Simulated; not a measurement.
Input

```yaml
crystal:
  lattice:
    - [14.0, 0.0, 0.0]
    - [0.0, 14.4, 0.0]
    - [0.0, 0.0, 14.8]
  atoms:
    - { symbol: W, position: [0.5, 0.5, 0.5], spin: 4.0 }
  symmetry: { detect: false, time_reversal: true }
hamiltonian:
  xc: rpbe
  pseudopotentials:
    kind: paw
    paw:
      W: "pseudopotentials/W.paw"
basis:
  ecutwfc: 420
  fft_grid_basis: typed
kpoints:
  mp_grid: { grid: [1, 1, 1], shift: [0, 0, 0] }
magnetization:
  spin_polarized: true
scf:
  occupations: { method: fermi_dirac, width: 0.01 }
```

Output

```
Engine: dft, aarch64-unknown-linux-gnu
Pseudopotentials: kind: paw
Pseudopotential: W, paw, valence charge 14, recommended cutoff 420 eV (normal) 
Functional definition: RPBE
  parameter kappa = 0.804
  parameter beta = 0.06672455060314922
  exchange = rpbe_x(kappa = kappa, mu = beta*pi^2/3)
  correlation = pbe_c(beta = beta)
Crystal: 1 atoms, lattice volume = 2983.680 Å³
Basis set: ecut = 420 eV, 58327 PW (Γ)
Bands: 13, of which v1, the nominal top of the filled ones, is band 7 counted from 1 (6 counted from 0)
Symmetry: 1 space group operations
k-points: 1
Non-local potential: W, projectors of the file, l = 0: 3, l = 1: 2, l = 2: 2, l = 3: 1
PAW form: soft (Blöchl's): semilocal exchange-correlation on the pseudo side does not see the compensation charge
PAW frozen core: W, regenerated for the run's functional, and the local potential with it (the file was generated under x = pbe(κ = 0.804, μ = 0.2195149727645171), c = pbe(β = 0.06672455060314922))
PAW one-centre angular grid: W, 590 points (default); XC on 64 Gauss nodes
Initial density: superposition of atomic densities (neutral atoms: chi_scale 0, normalization atom)
Starting moments: Σ|m| = 4 μB on 1 of 1 site
Initial wavefunctions: pseudopotential atomic-orbital guess
Functional: x = rpbe, c = pbe(β = 0.06672455060314922)
SCF iter   1: F=—  HF=-10389.051495 eV  |F-HF|=—  |Δ(HF+E_count)|=         —  Δρ=3.65e-3 (↑3.65e-3 ↓1.67e-3)  dr2=5.61e-1  dr2_m=1.54e-1  M=5.179 μB ∫|m|=5.184 μB  β_m=0.30  ethr=3.10e-3  ⟨swp⟩=5.0  Hψ=160  notcnv=0
Mixer restart at iter 1: flushing history
spin=Collinear: Resta preconditioning applied to the charge; magnetization (m = ρ↑ − ρ↓) channel mixes plain (no charge-response kernel on spin).
SCF iter   2: F=—  HF=-10389.267982 eV  |F-HF|=—  |Δ(HF+E_count)|=   2.16e-1  Δρ=2.81e-3 (↑2.81e-3 ↓1.56e-3)  dr2=2.45e-1  dr2_m=1.11e-1  M=5.520 μB ∫|m|=5.524 μB  β_m=0.64  ethr=3.10e-3  ⟨swp⟩=2.5  Hψ=53  notcnv=0  defer=3
SCF iter   3: F=—  HF=-10389.848095 eV  |F-HF|=—  |Δ(HF+E_count)|=   5.80e-1  Δρ=6.25e-4 (↑6.25e-4 ↓2.07e-4)  dr2=1.48e-2  dr2_m=3.67e-3  M=6.000 μB ∫|m|=6.004 μB  β_m=0.70  ethr=1.75e-3  ⟨swp⟩=4.0  Hψ=60  notcnv=0  defer=3
SCF iter   4: F=—  HF=-10389.841685 eV  |F-HF|=—  |Δ(HF+E_count)|=   6.41e-3  Δρ=4.29e-4 (↑4.29e-4 ↓2.52e-4)  dr2=6.48e-3  dr2_m=2.77e-3  M=6.000 μB ∫|m|=6.004 μB  β_m=0.79  ethr=1.06e-4  ⟨swp⟩=3.5  Hψ=70  notcnv=0  defer=3
SCF iter   5: F=—  HF=-10389.867044 eV  |F-HF|=—  |Δ(HF+E_count)|=   2.54e-2  Δρ=9.62e-5 (↑9.62e-5 ↓2.07e-5)  dr2=4.49e-4  dr2_m=7.98e-5  M=6.000 μB ∫|m|=6.004 μB  β_m=0.73  ethr=4.63e-5  ⟨swp⟩=4.5  Hψ=68  notcnv=0  defer=3
SCF iter   6: F=—  HF=-10389.866612 eV  |F-HF|=—  |Δ(HF+E_count)|=   4.32e-4  Δρ=7.56e-5 (↑7.56e-5 ↓1.60e-5)  dr2=2.99e-4  dr2_m=4.80e-5  M=6.000 μB ∫|m|=6.004 μB  β_m=0.87  ethr=3.21e-6  ⟨swp⟩=2.5  Hψ=41  notcnv=0  defer=3
SCF iter   7: F=—  HF=-10389.866993 eV  |F-HF|=—  |Δ(HF+E_count)|=   3.80e-4  Δρ=2.97e-5 (↑2.97e-5 ↓9.10e-6)  dr2=4.70e-5  dr2_m=7.88e-6  M=6.000 μB ∫|m|=6.004 μB  β_m=0.73  ethr=2.13e-6  ⟨swp⟩=2.5  Hψ=44  notcnv=0  defer=3
SCF iter   8: F=—  HF=-10389.867254 eV  |F-HF|=—  |Δ(HF+E_count)|=   2.61e-4  Δρ=5.23e-6 (↑5.23e-6 ↓2.53e-6)  dr2=1.66e-6  dr2_m=2.24e-7  M=6.000 μB ∫|m|=6.004 μB  β_m=0.86  ethr=3.36e-7  ⟨swp⟩=2.5  Hψ=47  notcnv=0  defer=3
SCF iter   9: F=—  HF=-10389.867272 eV  |F-HF|=—  |Δ(HF+E_count)|=   1.81e-5  Δρ=3.91e-6 (↑3.91e-6 ↓1.52e-6)  dr2=5.93e-7  dr2_m=1.83e-7  M=6.000 μB ∫|m|=6.004 μB  β_m=0.93  ethr=1.18e-8  ⟨swp⟩=3.5  Hψ=65  notcnv=0  defer=3
SCF iter  10: F=—  HF=-10389.867281 eV  |F-HF|=—  |Δ(HF+E_count)|=   9.44e-6  Δρ=7.29e-7 (↑7.29e-7 ↓2.24e-7)  dr2=2.54e-8  dr2_m=4.88e-9  M=6.000 μB ∫|m|=6.004 μB  β_m=0.84  ethr=4.24e-9  ⟨swp⟩=2.5  Hψ=47  notcnv=0  defer=3
iter 11 met the thresholds in force, and the SCF goes on: an eigenvalue changes by 1.30 meV, over its tolerance of 0.07 meV (output.eigenvalues, Limitations)
SCF iter  11: F=-10389.867281 eV  HF=-10389.867281 eV  |F-HF|=1.05e-8  |Δ(HF+E_count)|=   2.37e-7  Δρ=2.25e-7 (↑2.25e-7 ↓7.39e-8)  dr2=3.17e-9  dr2_m=3.52e-10  M=6.000 μB ∫|m|=6.004 μB  β_m=0.77  ethr=1.81e-10  ⟨swp⟩=1.0  Hψ=70  notcnv=0
iter 12 met the thresholds in force, and the SCF goes on: an eigenvalue changes by 0.58 meV, over its tolerance of 0.50 meV (output.eigenvalues, Limitations)
SCF iter  12: F=-10389.867281 eV  HF=-10389.867281 eV  |F-HF|=1.82e-10  |Δ(HF+E_count)|=   1.21e-8  Δρ=3.42e-8 (↑3.42e-8 ↓9.06e-9)  dr2=6.62e-11  dr2_m=1.01e-11  M=6.000 μB ∫|m|=6.004 μB  β_m=1.00  ethr=2.27e-11  ⟨swp⟩=1.0  Hψ=72  notcnv=0
Mixer restart at iter 12: flushing history
SCF iter  13: F=-10389.867281 eV  HF=-10389.867281 eV  |F-HF|=7.64e-11  |Δ(HF+E_count)|=  2.46e-10  Δρ=3.58e-8 (↑3.58e-8 ↓5.49e-9)  dr2=9.55e-11  dr2_m=7.82e-12  M=6.000 μB ∫|m|=6.004 μB  ethr=1.00e-12  ⟨swp⟩=1.0  Hψ=72  notcnv=0
SCF 1 converged in 13 iterations: F = -10389.867281 eV  dr2 = 9.55e-11
iteration 13: the least curvature of the free energy that was read at this close is 0.742 (0.894 in the run's own bands): not negative
SCF converged after 13 iterations
an eigenvalue changed by more than its tolerance at an iteration that met the thresholds in force, so the SCF went on 2 times, its first undamped step at iteration 12: the last check found none over its tolerance
Magnetization: 6.0000 μB (10.0000 up, 4.0000 down)
Absolute magnetization: 6.0037 μB (∫|ρ↑−ρ↓|, with the PAW one-centre terms)
Spin contamination: 0.0012 ħ² per cell (⟨S²⟩ above its minimum at these occupations)
Per-site moments (μB) at R_I (Å): [(5.999924494925638, 5.775)]
Free energy (F): -10389.867281 eV
Harris-Foulkes:  -10389.867281 eV  (|F-HF|=7.64e-11)
Internal energy: -10389.867281 eV  (E = F + TS)
E sigma→0 (E₀):  -10389.867281 eV
Fermi energy:    -3.218565 eV
--- Per-component energies (eV) ---
  E_band       = -418.722167
  E_kinetic    = 451.053522
  E_local      = -2942.650192  (includes V_loc(G=0)·N_el)
  E_nonlocal   = 7.703052
  E_hartree    = 1213.008572
  E_xc         = -263.442774
  E_vxc        = -233.255579  (∫ρ·V_xc dr)
  E_paw        = -8577.620128  (= ΣΔE_a)
  E_vpaw       = -127.590579  (= ΣTr[D̂ρ^β])
  E_aug_tail   = -0.000063  (compensation charges beyond the density's cutoff)
  E_ewald      = -277.901696
  E_core_change = -0.017574  (= ΣΔE_core)
  E_smearing   = -0.000000  (= −TS)
  E_closure    = 0.000000  (closes the sum)
  Σ components = -10389.867281   (vs F -10389.867281, Δ=0.00e0)
--- Band table (eV) ---
  k-point 0 ↑: bands = ["-76.8176", "-41.4762", "-41.4762", "-41.4762", "-5.5839", "-3.9107", "-3.9107", "-3.9107", "-3.9107", "-3.9107", "-1.2483", "-1.2473", "-1.2459"]
  k-point 0 ↓: bands = ["-75.1075", "-39.0771", "-39.0771", "-39.0771", "-2.5426", "-0.6203", "-0.6202", "-0.6195", "-0.6195", "-0.6194", "0.2027", "0.7265", "0.7574"]
```

Time and hardware: the run behind this took 41 s on 2 threads (processor not recorded). The program was a development build.
